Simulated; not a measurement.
**Polymorphs of ScTa3**

The calculation used DFT PBE, scalar-relativistic, plane waves, PAW. Settings: cutoff 420 eV, Γ-centred meshes spaced at most about 0.3 Å⁻¹, and about 0.25 Å⁻¹ or finer for metals (2π included), Gaussian smearing. No spin polarisation.

Energies over the elements count from the elements' standard structures at the same level, with no fitted energy shifts.

Temperature and zero-point effects are left out. Only the structures computed here compete, so a lower one can exist. The k mesh leaves some 4 meV/atom of noise in the energy of each metallic cell. Spin–orbit coupling, which can matter for Ta, is left out.

Invented guesses were relaxed alike, and ends that match in structure were merged. ΔE counts from the first row. Coordination counts all near atoms (those within 1.25 times the shortest distance at each site; a plus sign parts nearer from farther groups). The ends were matched against large subsets of the Crystallography Open Database and the Materials Project, so a missing match doesn't prove that a structure is unreported.

```csv
#,reached from,type and space group,atoms,Å³/atom,coordination,ΔE (meV/atom),gap on mesh (eV),in databases
1,BiF3 (D0_3) type (Fm-3m),"BiF3 (D0_3), Fm-3m (No. 225)",4,19.1,"Sc 8+6, Ta 8+6",0,0.00,no match
2,Cu3Pd type (P4/mmm),P4/mmm (No. 123),4,19.0,"Sc 8+6, Ta 8+6",20,0.00,no match
3,ScRh3 type (Pm-3m),"Cu3Au (L1_2), Pm-3m (No. 221)",4,19.4,"Sc 12, Ta 12",71,0.00,no match
4,TiAl3 (D0_22) type (I4/mmm),"TiAl3 (D0_22), I4/mmm (No. 139)",4,19.3,"Sc 12, Ta 12",76,0.00,no match
```

The lowest: Space group Fm-3m (No. 225), cubic, a = 6.732 Å. Sc is surrounded by 8 Ta at 2.92 Å and 6 Ta at 3.37 Å; Ta on a site of symmetry m-3m has 8 Ta at 2.92 Å and 6 Sc at 3.37 Å; Ta on a site of symmetry -43m has 4 Sc at 2.92 Å, 4 Ta at 2.92 Å and 6 Ta at 3.37 Å. Its energy over the elements is +0.21 eV/atom. The separate elements lie lower, so it is unstable against them. An observed structure of this formula, if there is one, may be missing.

```cif
data_structure
_symmetry_space_group_name_H-M 'P 1'
_symmetry_Int_Tables_number 1
_cell_length_a 4.7603
_cell_length_b 4.7603
_cell_length_c 4.7603
_cell_angle_alpha 60.000
_cell_angle_beta 60.000
_cell_angle_gamma 60.000
_cell_volume 76.27
loop_
_atom_site_label
_atom_site_type_symbol
_atom_site_fract_x
_atom_site_fract_y
_atom_site_fract_z
_atom_site_occupancy
Sc1 Sc 0.00000 0.00000 0.00000 1
Ta1 Ta 0.50000 0.50000 0.50000 1
Ta2 Ta 0.25000 0.25000 0.25000 1
Ta3 Ta 0.75000 0.75000 0.75000 1
```

The second: Space group P4/mmm (No. 123), tetragonal, a = 4.771 Å, c = 3.342 Å. Sc is surrounded by 8 Ta at 2.91 Å, 2 Sc at 3.34 Å and 4 Ta at 3.37 Å; Ta on a site of symmetry mmm is surrounded by 4 Sc at 2.91 Å, 4 Ta at 2.91 Å and 6 Ta at 3.34–3.37 Å; Ta on a site of symmetry 4/mmm is surrounded by 8 Ta at 2.91 Å, 2 Ta at 3.34 Å and 4 Sc at 3.37 Å. Counting all near atoms, the first and the second both have Sc 8+6, Ta 8+6. Cells relaxed within their symmetry can be saddle points. Some structure types and database cells were kept out of the candidates from the start, so a known form may be missing.
